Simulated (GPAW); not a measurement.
Runs of GPAW 26.7.0 on BAs. Symmetry: Pm-3m, No. 221, cubic system. The conventional cell has a = 2.934 Å, b = 2.934 Å, c = 2.934 Å, α = 90.00°, β = 90.00°, γ = 90.00°. Around B (site symmetry m-3m) lie 8 As at 2.54 Å. Around As (site symmetry m-3m) lie 8 B at 2.54 Å. The cell was built by a generator and needn't be a form met in nature.

```csv
level,potentials or basis,eigensolver,gap on the mesh (eV),pressure (GPa),relaxed volume (Å³/atom)
BLYP,"PAW data sets generated in the run's folder for this functional, pw",davidson,none,0.1,14.10
r2SCAN,"GPAW PAW data sets (gpaw-data 1.2.1), pw",-,none,-0.2,-
revPBE,"the program's PAW data sets (release 1.2.1) made for this functional, pw",-,none,0.0,(a)
RPBE,"the program's PAW data sets (release 1.2.1) made for this functional, pw",-,none,0.0,12.90
PBEsol,"PAW data sets generated in the run's folder for this functional, pw",-,none,0.2,12.18
LDA,"the program's PAW data sets (release 1.2.1) made for this functional, pw",-,none,0.0,(b)
```

Alike in all rows: task relaxation of cell and atoms; no spin polarisation; cell relaxed; k mesh 9 × 9 × 9; cutoff (eV) 800; smearing fermi-dirac 0.05 eV.

Question: Fill in the values left out.

Answer: (a) 12.84; (b) 12.00.

Caveats: the real-space grid changes only in steps as the cell moves; the relaxation stopped at its first step, so nothing moved (some runs); the PAW data sets were made with another functional, which shifts forces and pressure a little (some runs).

A k mesh can miss the band edges, and the runs leave out spin-orbit coupling on As.

A gap of «none» marks a metal or a gap under the smearing width.

Runs at the PBE level aren't shown here.

Wall time of the runs with 2 atoms in the input: RPBE cell relaxation, 19 s; revPBE cell relaxation, 21 s; PBEsol cell relaxation, 21 s; r2SCAN cell relaxation, 22 s; LDA cell relaxation, 24 s; BLYP cell relaxation, 27 s. They ran on one thread of Arm Neoverse V1. Each time covers all that its run computed. The hosts were shared with other jobs, which can slow a run.
